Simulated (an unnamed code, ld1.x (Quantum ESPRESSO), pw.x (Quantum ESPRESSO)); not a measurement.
## From atom to crystal: PAW potential for Sr

ld1.x (Quantum ESPRESSO) 7.5 input, shortened:

```
&input
   title='Sr', zed=38., rel=1, dft='PBE', iswitch=3,
   config='[Kr] 4d0 5s2 5p0'
 /
 &inputp
   pseudotype=3, lpaw=.true., tm=.true., lloc=-1, rcloc=3.10,
   nlcc=.true., new_core_ps=.true., rcore=1.80,
   which_augfun='PSQ', rmatch_augfun_nc=.true.
 /
6
4S  1  0   2.00   0.00  2.05  2.75  0.0
5S  2  0   2.00   0.00  2.05  2.75  0.0
4P  2  1   6.00   0.00  2.50  3.40  0.0
5P  3  1   0.00   0.00  2.50  3.40  0.0
4D  3  2   0.00   0.00  3.00  3.75  0.0
4D  3  2   0.00   0.20  3.00  3.75  0.0
 &test
   configts(1)='4s2 4p6 4d0 5s2 5p0'
 /
```

Atomic tests: cutoffs needed: 12 Ry and 15 Ry (the cutoffs (Ry, on a coarse ladder) from which the occupation-weighted sum of valence levels, in a spherical-Bessel basis at the reference potential, stays within 10 and 1 mRy of its value at 400 Ry); ghost test: no extra level below or beside the all-electron valence levels (s, p, d, f tested) (spherical-Bessel basis up to 400 Ry, 20 bohr box); configuration tests: test run stopped at test 1 of 7 (negative rho).

Crystal test: bcc Sr in pw.x 7.5, no spin, 10³ k-points, Fermi–Dirac smearing 0.01 Ry, cutoffs 40/320 Ry. The lattice is a test structure that the element need not adopt, and mesh and smearing are coarse.

pw.x input:

```
&control
  calculation='scf', prefix='x', pseudo_dir='./', outdir='./tmp', tstress=.true., disk_io='none'
/
&system
  ibrav=0, nat=1, ntyp=1, ecutwfc=40, ecutrho=320, nbnd=12,
  occupations='smearing', smearing='fd', degauss=0.01
/
&electrons
  conv_thr=1e-09, mixing_beta=0.4, electron_maxstep=70
/
ATOMIC_SPECIES
Sr 1.0 Sr.UPF
CELL_PARAMETERS angstrom
  -2.38968373 2.38968373 2.38968373
  2.38968373 -2.38968373 2.38968373
  2.38968373 2.38968373 -2.38968373
ATOMIC_POSITIONS crystal
Sr 0.0000 0.0000 0.0000
K_POINTS automatic
10 10 10 0 0 0
```

```bash
pw.x < Sr.scf.in > Sr.scf.out
```

Task: How does the run end?

Result: It converges; the pressure is -0.14 GPa against 0.01 GPa from all-electron LAPW. Atomic configuration tests: test run stopped at test 1 of 7 (negative rho). The log shows:

```
     total energy              =    -260.25279395 Ry
     estimated scf accuracy    <       0.03076796 Ry
     iteration #  2     ecut=    40.00 Ry     beta= 0.40
     total energy              =    -260.25264677 Ry
     estimated scf accuracy    <       0.00706528 Ry
     iteration #  3     ecut=    40.00 Ry     beta= 0.40
     total energy              =    -260.25335219 Ry
     estimated scf accuracy    <       0.00004077 Ry
     iteration #  4     ecut=    40.00 Ry     beta= 0.40
     c_bands:  1 eigenvalues not converged
     total energy              =    -260.25343038 Ry
     estimated scf accuracy    <       0.00003335 Ry
     iteration #  5     ecut=    40.00 Ry     beta= 0.40
     total energy              =    -260.25344213 Ry
     estimated scf accuracy    <       0.00001318 Ry
     iteration #  6     ecut=    40.00 Ry     beta= 0.40
     total energy              =    -260.25344841 Ry
     estimated scf accuracy    <       0.00000065 Ry
     iteration #  7     ecut=    40.00 Ry     beta= 0.40
     total energy              =    -260.25344888 Ry
     estimated scf accuracy    <       0.00000003 Ry
     iteration #  8     ecut=    40.00 Ry     beta= 0.40
     total energy              =    -260.25344913 Ry
     estimated scf accuracy    <          4.8E-09 Ry
     iteration #  9     ecut=    40.00 Ry     beta= 0.40
     the Fermi energy is     5.0343 ev
!    total energy              =    -260.25344914 Ry
     estimated scf accuracy    <          5.8E-10 Ry
     smearing contrib. (-TS)   =      -0.00614018 Ry
     The total energy is F=E-TS. E is the sum of the following terms:
     one-electron contribution =     -23.84019926 Ry
     hartree contribution      =      14.56954873 Ry
     xc contribution           =      -9.12249728 Ry
     ewald contribution        =     -40.29402265 Ry
     one-center paw contrib.   =    -201.56013850 Ry
     convergence has been achieved in   9 iterations
          total   stress  (Ry/bohr**3)                   (kbar)     P=       -1.40
     Message from routine punch:
     Nothing written, as per user request (disk_io='none')
```

Time and hardware: one of the runs behind this needed 1.2 s of wall time on one thread of Arm Neoverse V1. The machine was shared, so the time is rough.
